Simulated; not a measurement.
# ThTe (CsCl type): a short molecular-dynamics run

Aim: set a supercell of ThTe (CsCl type) with 24 atoms in motion for 30 steps of 3 fs under a Langevin thermostat at 600 K, and follow temperature, energy and positions.

Program: an electronic-structure code. Level of theory: DFT PBEsol, scalar-relativistic, plane waves, PAW. These are calculated values, not measurements.

3 further runs of the same task are left out: 3 set aside as unsound or not needed.

## Step 1: The system as given

The cell holds 24 atoms (Te12Th12): a = 11.384 Å, b = 7.589 Å, c = 7.589 Å, α = 90.00°, β = 90.00°, γ = 90.00°.

The coordinates stand in the first input below.

It repeats 3×2×2 times the cell relaxed before (27.320 Å³/atom at 0.00 GPa).

## Step 2: The run

input.yaml

```yaml
crystal:
  lattice:
    - [11.3839619547, 0.0, 0.0]
    - [0.0, 7.5893079698, 0.0]
    - [0.0, 0.0, 7.5893079698]
  atoms:
    - { symbol: Th, position: [0.0, 0.0, 0.0] }
    - { symbol: Te, position: [0.1666666667, 0.25, 0.25] }
    - { symbol: Th, position: [0.0, 0.0, 0.5] }
    - { symbol: Te, position: [0.1666666667, 0.25, 0.75] }
    - { symbol: Th, position: [0.0, 0.5, 0.0] }
    - { symbol: Te, position: [0.1666666667, 0.75, 0.25] }
    - { symbol: Th, position: [0.0, 0.5, 0.5] }
    - { symbol: Te, position: [0.1666666667, 0.75, 0.75] }
    - { symbol: Th, position: [0.3333333333, 0.0, 0.0] }
    - { symbol: Te, position: [0.5, 0.25, 0.25] }
    - { symbol: Th, position: [0.3333333333, 0.0, 0.5] }
    - { symbol: Te, position: [0.5, 0.25, 0.75] }
    - { symbol: Th, position: [0.3333333333, 0.5, 0.0] }
    - { symbol: Te, position: [0.5, 0.75, 0.25] }
    - { symbol: Th, position: [0.3333333333, 0.5, 0.5] }
    - { symbol: Te, position: [0.5, 0.75, 0.75] }
    - { symbol: Th, position: [0.6666666667, 0.0, 0.0] }
    - { symbol: Te, position: [0.8333333333, 0.25, 0.25] }
    - { symbol: Th, position: [0.6666666667, 0.0, 0.5] }
    - { symbol: Te, position: [0.8333333333, 0.25, 0.75] }
    - { symbol: Th, position: [0.6666666667, 0.5, 0.0] }
    - { symbol: Te, position: [0.8333333333, 0.75, 0.25] }
    - { symbol: Th, position: [0.6666666667, 0.5, 0.5] }
    - { symbol: Te, position: [0.8333333333, 0.75, 0.75] }
basis:
  ecutwfc: 420
  ecutrho_ratio: 4
kpoints:
  mp_grid: { grid: [2, 2, 2] }
hamiltonian:
  xc: pbesol
scf:
  occupations: { method: gaussian, width: 0.05 }
output:
  forces: true
  stress: true
  eigenvalues: true
md:
  timestep: 3.0
  n_steps: 30
  ensemble: nvt_langevin
  temperature: 600
  initial_velocities: maxwell_boltzmann
  seed: 400782
```

Launch:

```console
dft run input.yaml --threads 8 --pin off --max-ram 12288MiB --backend cpu --events-out ev --progress --plain --runs-dir out
```

Log:

```text
Warning: md: disabling space-group detection — thermal motion breaks the input geometry's symmetry, so no spatial operation reduces the k-mesh or symmetrises the density; time reversal is kept, so that k and −k are solved as one point where they differ and the mesh holds both, and exact exchange and, on two spinor components, a DFT+U term hold to it where the run has them: on two components no moment then forms, and a state that bears one, which a typed moment (crystal.atoms[].spin; refused beside efield: under a hybrid functional) reaches, can lie lower, under hf by electronvolts; crystal.symmetry.detect: false (a key that needs symmetry detection or time reversal refuses this as the deck is read) with time_reversal: false beside it drops time reversal too
Warning: output.stress: scf.convergence.dr2_threshold = 2.4e-8 eV (the default of an md: trajectory) is looser than the 2.4e-9 eV advised for a printed stress (1e-10 eV for each atom of the cell: 24). What an SCF threshold leaves in a stress goes as its square root, and in the free energy as the threshold itself, and one threshold admits the most on a small cell: of the crystals measured, under no hybrid functional and no lock of the moments, on runs that ended without the residual-converged pass, on stresses that held no estimate of that error, the worst erred by over 100 MPa in a component at 1e-7 eV an atom and by under 5 at 1e-10. Set scf.convergence.dr2_threshold to 2.4e-9 eV or tighter. The threshold is an SCF's pass mark: one that does not reach it within its budget of iterations ends unconverged, or closes short of it on a stop that the run arms, and scf.convergence.dr2_threshold's page says what that costs each kind of run
Warning: RAYON_NUM_THREADS=8 ignored (pool sized by the plan → 8); use --threads N
Engine: dft, aarch64-unknown-linux-gnu
Pseudopotentials: kind: paw
Pseudopotential: Th, paw, valence charge 12, recommended cutoff 420 eV (normal), Th.paw
Pseudopotential: Te, paw, valence charge 16, recommended cutoff 420 eV (normal), Te.paw
Functional definition: PBEsol
  exchange = pbesol_x
  correlation = pbesol_c
Crystal: 24 atoms, lattice volume = 655.689 Å³
Basis set: ecut = 420 eV, 12775 PW (Γ), exchange–correlation on 160×108×108 points (8 copies of the dense FFT grid, shifted against one another)
Bands: 202, of which v1, the nominal top of the filled ones, is band 168 counted from 1 (167 counted from 0)
Symmetry: 1 space group operations
k-points: 8
Non-local potential: Th, projectors of the file, l = 0: 3, l = 1: 2, l = 2: 2, l = 3: 3
Non-local potential: Te, projectors of the file, l = 0: 2, l = 1: 2, l = 2: 2, l = 3: 2
PAW form: soft (Blöchl's): semilocal exchange-correlation on the pseudo side does not see the compensation charge
PAW frozen core: Th, regenerated for the run's functional, and the local potential with it (the file was generated under x = pbe(κ = 0.804, μ = 0.2195149727645171), c = pbe(β = 0.06672455060314922))
PAW frozen core: Te, regenerated for the run's functional, and the local potential with it (the file was generated under x = pbe(κ = 0.804, μ = 0.2195149727645171), c = pbe(β = 0.06672455060314922))
PAW one-centre angular grid: Th, 590 points (default); XC on 64 Gauss nodes
PAW one-centre angular grid: Te, 590 points (default); XC on 64 Gauss nodes
Initial density: superposition of atomic densities (neutral atoms: chi_scale 0, normalization atom), corrected by the library's trained network
Initial wavefunctions: pseudopotential atomic-orbital guess
Functional: x = pbesol(κ = 0.804, μ = 0.12345679012345678), c = pbesol(β = 0.046)
SCF iter   1: F=—  HF=-239517.755269 eV  |F-HF|=—  |Δ(HF+E_count)|=         —  Δρ=5.23e-3  dr2=1.80e-1  ethr=1.77e-3  ⟨swp⟩=9.2  Hψ=7528  notcnv=0  defer=11
preconditioner: auto → Kerker (q_TF=auto, 2.441 Å⁻¹)  [metal: Δε(μ)=0.000 eV  Ē_g=10.847 eV  σ=0.050 eV  W_gap=0.00  n_scr=152 (ndim 8)  ℏωp=20.1 eV  f_vac=0.000  D(μ)=22.58/eV (n_scr^D=172)]
SCF iter   2: F=—  HF=-239517.719853 eV  |F-HF|=—  |Δ(HF+E_count)|=   3.54e-2  Δρ=3.24e-3  dr2=7.43e-2  ethr=5.36e-5  ⟨swp⟩=2.0  Hψ=2162  notcnv=0  defer=153
SCF iter   3: F=—  HF=-239517.702007 eV  |F-HF|=—  |Δ(HF+E_count)|=   1.78e-2  Δρ=5.06e-4  dr2=2.52e-3  ethr=2.21e-5  ⟨swp⟩=2.1  Hψ=2288  notcnv=0  defer=153
SCF iter   4: F=—  HF=-239517.701518 eV  |F-HF|=—  |Δ(HF+E_count)|=   4.89e-4  Δρ=1.52e-4  dr2=1.46e-4  ethr=7.51e-7  ⟨swp⟩=2.2  Hψ=1934  notcnv=0  defer=153
SCF iter   5: F=—  HF=-239517.701504 eV  |F-HF|=—  |Δ(HF+E_count)|=   1.35e-5  Δρ=3.09e-5  dr2=1.19e-5  ethr=4.34e-8  ⟨swp⟩=2.4  Hψ=2219  notcnv=0  defer=153
SCF iter   6: F=—  HF=-239517.701835 eV  |F-HF|=—  |Δ(HF+E_count)|=   3.30e-4  Δρ=1.42e-5  dr2=9.36e-6  ethr=3.55e-9  ⟨swp⟩=2.4  Hψ=1840  notcnv=0  defer=153
SCF iter   7: F=—  HF=-239517.701834 eV  |F-HF|=—  |Δ(HF+E_count)|=   3.92e-7  Δρ=3.18e-6  dr2=1.18e-7  ethr=2.79e-9  ⟨swp⟩=2.0  Hψ=1536  notcnv=0  defer=153
SCF iter   8: F=-239517.701834 eV  HF=-239517.701834 eV  |F-HF|=1.13e-8  |Δ(HF+E_count)|=   8.27e-9  Δρ=8.28e-7  dr2=1.36e-8  ethr=7.14e-12  ⟨swp⟩=16.4  Hψ=8489  notcnv=0
SCF 1 converged in 8 iterations: F = -239517.701834 eV  dr2 = 1.36e-8
md step     0: t =     0.00 fs  T =   575.0 K  F+E_penalty+E_count = -239517.70183444 eV  E_kin = 1.783788 eV  P_inst = 1.5194 GPa  (8 SCF iters)
Initial density: handed on by an earlier stage of this run
Initial wavefunctions: those handed on with the density
iter 1 solved again at ethr=9.26e-6 eV; its pass at ethr=3.10e-3 eV (dr2=3.11e-2 eV) is discarded
SCF iter   1: F=—  HF=-239517.696963 eV  |F-HF|=—  |Δ(HF+E_count)|=         —  Δρ=8.64e-4  dr2=3.09e-2  ethr=9.26e-6  ⟨swp⟩=3.8  Hψ=10924  notcnv=0
preconditioner: auto → Kerker (q_TF=auto, 2.441 Å⁻¹)  [metal: Δε(μ)=0.006 eV  Ē_g=10.830 eV  σ=0.050 eV  W_gap=0.06  n_scr=152 (ndim 8)  ℏωp=20.1 eV  f_vac=0.000  D(μ)=21.99/eV (n_scr^D=152)]
SCF iter   2: F=—  HF=-239517.695087 eV  |F-HF|=—  |Δ(HF+E_count)|=   1.88e-3  Δρ=4.15e-4  dr2=3.57e-3  ethr=9.20e-6  ⟨swp⟩=1.2  Hψ=1623  notcnv=0
SCF iter   3: F=—  HF=-239517.694539 eV  |F-HF|=—  |Δ(HF+E_count)|=   5.48e-4  Δρ=1.62e-4  dr2=1.36e-3  ethr=1.06e-6  ⟨swp⟩=2.0  Hψ=1796  notcnv=0
SCF iter   4: F=—  HF=-239517.694416 eV  |F-HF|=—  |Δ(HF+E_count)|=   1.23e-4  Δρ=5.08e-5  dr2=7.90e-5  ethr=4.04e-7  ⟨swp⟩=1.8  Hψ=1678  notcnv=0
SCF iter   5: F=—  HF=-239517.694495 eV  |F-HF|=—  |Δ(HF+E_count)|=   7.92e-5  Δρ=1.78e-5  dr2=1.08e-5  ethr=2.35e-8  ⟨swp⟩=2.4  Hψ=2042  notcnv=0  defer=1
SCF iter   6: F=—  HF=-239517.694739 eV  |F-HF|=—  |Δ(HF+E_count)|=   2.44e-4  Δρ=6.00e-6  dr2=8.31e-7  ethr=3.21e-9  ⟨swp⟩=2.0  Hψ=1755  notcnv=0
SCF iter   7: F=—  HF=-239517.694739 eV  |F-HF|=—  |Δ(HF+E_count)|=   8.17e-8  Δρ=1.82e-6  dr2=6.09e-8  ethr=2.47e-10  ⟨swp⟩=2.0  Hψ=2013  notcnv=0
SCF iter   8: F=-239517.694739 eV  HF=-239517.694739 eV  |F-HF|=5.38e-9  |Δ(HF+E_count)|=   7.48e-9  Δρ=5.82e-7  dr2=6.52e-9  ethr=7.14e-12  ⟨swp⟩=18.9  Hψ=10490  notcnv=0
SCF 2 converged in 8 iterations: F = -239517.694739 eV  dr2 = 6.52e-9
md step     1: t =     3.00 fs  T =   557.1 K  F+E_penalty+E_count = -239517.69473916 eV  E_kin = 1.728222 eV  P_inst = 1.5161 GPa  (8 SCF iters)
iter 1 solved again at ethr=9.37e-6 eV; its pass at ethr=3.10e-3 eV (dr2=3.15e-2 eV) is discarded
SCF iter   1: F=—  HF=-239517.676446 eV  |F-HF|=—  |Δ(HF+E_count)|=         —  Δρ=8.55e-4  dr2=3.13e-2  ethr=9.37e-6  ⟨swp⟩=3.1  Hψ=10659  notcnv=0
preconditioner: auto → Kerker (q_TF=auto, 2.441 Å⁻¹)  [metal: Δε(μ)=0.007 eV  Ē_g=10.829 eV  σ=0.050 eV  W_gap=0.08  n_scr=152 (ndim 8)  ℏωp=20.1 eV  f_vac=0.000  D(μ)=21.32/eV (n_scr^D=152)]
SCF iter   2: F=—  HF=-239517.674576 eV  |F-HF|=—  |Δ(HF+E_count)|=   1.87e-3  Δρ=4.10e-4  dr2=3.68e-3  ethr=9.31e-6  ⟨swp⟩=1.2  Hψ=1623  notcnv=0
SCF iter   3: F=—  HF=-239517.674025 eV  |F-HF|=—  |Δ(HF+E_count)|=   5.51e-4  Δρ=1.59e-4  dr2=1.37e-3  ethr=1.10e-6  ⟨swp⟩=2.1  Hψ=1773  notcnv=0
SCF iter   4: F=—  HF=-239517.673905 eV  |F-HF|=—  |Δ(HF+E_count)|=   1.20e-4  Δρ=5.11e-5  dr2=7.93e-5  ethr=4.07e-7  ⟨swp⟩=1.9  Hψ=1682  notcnv=0
SCF iter   5: F=—  HF=-239517.673997 eV  |F-HF|=—  |Δ(HF+E_count)|=   9.21e-5  Δρ=1.77e-5  dr2=1.08e-5  ethr=2.36e-8  ⟨swp⟩=2.4  Hψ=2041  notcnv=0
SCF iter   6: F=—  HF=-239517.674233 eV  |F-HF|=—  |Δ(HF+E_count)|=   2.35e-4  Δρ=6.07e-6  dr2=8.25e-7  ethr=3.21e-9  ⟨swp⟩=2.0  Hψ=1741  notcnv=0
SCF iter   7: F=—  HF=-239517.674233 eV  |F-HF|=—  |Δ(HF+E_count)|=   8.29e-8  Δρ=1.83e-6  dr2=6.35e-8  ethr=2.46e-10  ⟨swp⟩=2.0  Hψ=2009  notcnv=0
SCF iter   8: F=-239517.674232 eV  HF=-239517.674233 eV  |F-HF|=1.40e-8  |Δ(HF+E_count)|=   7.22e-9  Δρ=6.69e-7  dr2=1.55e-8  ethr=7.14e-12  ⟨swp⟩=18.5  Hψ=10484  notcnv=0
SCF 3 converged in 8 iterations: F = -239517.674232 eV  dr2 = 1.55e-8
md step     2: t =     6.00 fs  T =   508.6 K  F+E_penalty+E_count = -239517.67423249 eV  E_kin = 1.577933 eV  P_inst = 1.5084 GPa  (8 SCF iters)
[... from here on, the SCF cycles and remarks between the steps are left out ...]
md step     3: t =     9.00 fs  T =   528.8 K  F+E_penalty+E_count = -239517.64137025 eV  E_kin = 1.640477 eV  P_inst = 1.5455 GPa  (9 SCF iters)
md step     4: t =    12.00 fs  T =   573.8 K  F+E_penalty+E_count = -239517.59518499 eV  E_kin = 1.779952 eV  P_inst = 1.6059 GPa  (9 SCF iters)
md step     5: t =    15.00 fs  T =   487.2 K  F+E_penalty+E_count = -239517.53848467 eV  E_kin = 1.511279 eV  P_inst = 1.6083 GPa  (6 SCF iters)
md step     6: t =    18.00 fs  T =   451.2 K  F+E_penalty+E_count = -239517.47499270 eV  E_kin = 1.399852 eV  P_inst = 1.6419 GPa  (7 SCF iters)
md step     7: t =    21.00 fs  T =   456.9 K  F+E_penalty+E_count = -239517.40289441 eV  E_kin = 1.417535 eV  P_inst = 1.7037 GPa  (6 SCF iters)
md step     8: t =    24.00 fs  T =   437.7 K  F+E_penalty+E_count = -239517.32290768 eV  E_kin = 1.357930 eV  P_inst = 1.7596 GPa  (6 SCF iters)
md step     9: t =    27.00 fs  T =   405.8 K  F+E_penalty+E_count = -239517.23694578 eV  E_kin = 1.258809 eV  P_inst = 1.8137 GPa  (6 SCF iters)
md step    10: t =    30.00 fs  T =   400.6 K  F+E_penalty+E_count = -239517.14637166 eV  E_kin = 1.242725 eV  P_inst = 1.8850 GPa  (8 SCF iters)
md step    11: t =    33.00 fs  T =   362.2 K  F+E_penalty+E_count = -239517.05605939 eV  E_kin = 1.123592 eV  P_inst = 1.9387 GPa  (6 SCF iters)
md step    12: t =    36.00 fs  T =   377.4 K  F+E_penalty+E_count = -239516.96775242 eV  E_kin = 1.170636 eV  P_inst = 2.0173 GPa  (6 SCF iters)
md step    13: t =    39.00 fs  T =   334.6 K  F+E_penalty+E_count = -239516.87972453 eV  E_kin = 1.037879 eV  P_inst = 2.0664 GPa  (6 SCF iters)
md step    14: t =    42.00 fs  T =   291.7 K  F+E_penalty+E_count = -239516.79692028 eV  E_kin = 0.905068 eV  P_inst = 2.1112 GPa  (6 SCF iters)
md step    15: t =    45.00 fs  T =   289.7 K  F+E_penalty+E_count = -239516.72118332 eV  E_kin = 0.898731 eV  P_inst = 2.1703 GPa  (6 SCF iters)
md step    16: t =    48.00 fs  T =   299.9 K  F+E_penalty+E_count = -239516.64958096 eV  E_kin = 0.930457 eV  P_inst = 2.2324 GPa  (6 SCF iters)
md step    17: t =    51.00 fs  T =   349.8 K  F+E_penalty+E_count = -239516.57735207 eV  E_kin = 1.085286 eV  P_inst = 2.3152 GPa  (6 SCF iters)
md step    18: t =    54.00 fs  T =   384.1 K  F+E_penalty+E_count = -239516.50352398 eV  E_kin = 1.191439 eV  P_inst = 2.3916 GPa  (6 SCF iters)
md step    19: t =    57.00 fs  T =   359.4 K  F+E_penalty+E_count = -239516.43562625 eV  E_kin = 1.115036 eV  P_inst = 2.4336 GPa  (6 SCF iters)
md step    20: t =    60.00 fs  T =   318.2 K  F+E_penalty+E_count = -239516.36955477 eV  E_kin = 0.987043 eV  P_inst = 2.4650 GPa  (8 SCF iters)
md step    21: t =    63.00 fs  T =   347.1 K  F+E_penalty+E_count = -239516.30109745 eV  E_kin = 1.076852 eV  P_inst = 2.5343 GPa  (6 SCF iters)
md step    22: t =    66.00 fs  T =   307.3 K  F+E_penalty+E_count = -239516.23723762 eV  E_kin = 0.953197 eV  P_inst = 2.5663 GPa  (6 SCF iters)
md step    23: t =    69.00 fs  T =   294.7 K  F+E_penalty+E_count = -239516.18201027 eV  E_kin = 0.914357 eV  P_inst = 2.6060 GPa  (6 SCF iters)
md step    24: t =    72.00 fs  T =   286.9 K  F+E_penalty+E_count = -239516.13715755 eV  E_kin = 0.890065 eV  P_inst = 2.6406 GPa  (6 SCF iters)
md step    25: t =    75.00 fs  T =   323.9 K  F+E_penalty+E_count = -239516.09849986 eV  E_kin = 1.004696 eV  P_inst = 2.6930 GPa  (6 SCF iters)
md step    26: t =    78.00 fs  T =   316.0 K  F+E_penalty+E_count = -239516.05879635 eV  E_kin = 0.980404 eV  P_inst = 2.7236 GPa  (6 SCF iters)
md step    27: t =    81.00 fs  T =   337.6 K  F+E_penalty+E_count = -239516.01474752 eV  E_kin = 1.047174 eV  P_inst = 2.7716 GPa  (6 SCF iters)
md step    28: t =    84.00 fs  T =   312.1 K  F+E_penalty+E_count = -239515.97524971 eV  E_kin = 0.968188 eV  P_inst = 2.7895 GPa  (6 SCF iters)
md step    29: t =    87.00 fs  T =   358.0 K  F+E_penalty+E_count = -239515.94962982 eV  E_kin = 1.110723 eV  P_inst = 2.8299 GPa  (6 SCF iters)
iter 1 solved again at ethr=2.20e-6 eV; its pass at ethr=3.10e-3 eV (dr2=7.40e-3 eV) is discarded
SCF iter   1: F=—  HF=-239515.938284 eV  |F-HF|=—  |Δ(HF+E_count)|=         —  Δρ=6.30e-4  dr2=7.38e-3  ethr=2.20e-6  ⟨swp⟩=2.1  Hψ=10180  notcnv=0
preconditioner: auto → Kerker (q_TF=auto, 2.441 Å⁻¹)  [metal: Δε(μ)=0.020 eV  Ē_g=10.827 eV  σ=0.050 eV  W_gap=0.22  n_scr=152 (ndim 8)  ℏωp=20.1 eV  f_vac=0.000  D(μ)=14.55/eV (n_scr^D=98)]
```

[end of part 1 of 2]

Of two timed runs behind this (inputs of 2 to 24 atoms), the shorter needed 0.42 s of wall time and the longer 6.5 min, on 8 threads of Arm Neoverse V2. Among them: PBEsol single point, 0.42 s. The hosts were shared, so the times are rough. The program was a development build.
